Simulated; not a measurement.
**Notes on ICl₂O**

```xyz
16
Lattice="0.0000 6.9798 0.0000 8.8000 -3.4899 0.0000 1.3483 0.0000 -6.5628" Properties=species:S:1:pos:R:3 pbc="T T T"
Cl    8.5577    2.3271   -5.1062
Cl    2.2647    5.8170   -4.7380
Cl    1.5906    1.1628   -1.4566
Cl    7.8836   -2.3271   -1.8248
Cl    5.3745    0.6692   -5.1802
Cl    5.4480    4.1591   -4.6640
Cl    4.7738    2.8207   -1.3826
Cl    4.7003   -0.6692   -1.8988
I     2.9179    2.3205   -4.4415
I     7.9046   -1.1694   -5.4027
I     7.2305    1.1694   -2.1213
I     2.2437    4.6593   -1.1601
O     6.4634    2.4967   -5.5199
O     4.3591   -0.9932   -4.3242
O     3.6850    0.9932   -1.0428
O     5.7892    4.4831   -2.2386
```

Method: r2SCAN, no spin polarisation; PAW, plane waves to 500 eV, 5×5×4 Γ-centred mesh, fermi-dirac occupations (width 0.015 eV), atoms fixed.

Task: Metal or insulator?

Result: It is a metal, with about 17 states/eV a cell as the mean within 0.25 eV of the Fermi level, mostly I p (51 %), Cl p (31 %) and O p (15 %).

Task: Is it stable against the elements?

Result: 0.75 eV an atom against the elements' usual phases (free molecules for gases, crystals otherwise, with no correction for O₂ or N₂), so at this geometry it isn't bound against them. Relaxing would lower it.

Task: Describe some of the short contacts.

Result: Cl–O at 2.13 Å: least valence density 0.55 e/Å³ and ELF 0.39 there. I–Cl at 3.05 Å: least valence density 0.20 e/Å³ and ELF 0.22 there. These are pseudo-fields; inside the PAW spheres they differ from the all-electron ones.

Task: What does the stress say?

Result: The pressure is -3.3 GPa (compression positive), so with the atoms held at these fractions the cell would first shrink; the forces are large, so a full relaxation may end otherwise. The principal stresses -6.7, -6.4, 3.1 GPa differ, so its shape would change too.

Task: Which atom feels the largest force, and which way?

Result: The largest is on O13 (and as large on other atoms): 1.47 eV/Å, components (-0.54, -0.22, 1.35). It makes 65° with the line to a nearest neighbour, Cl6 at 2.13 Å.

Origin: a known structure type with other elements, at an estimated volume, so it need not be a known compound. Caveats: many states at the Fermi level without spin polarisation, so a magnetic state may lie lower.

Cost: the run behind this (16 atoms in its input) took 2.9 min (wall time) on one thread (processor not recorded). The program was a development build.
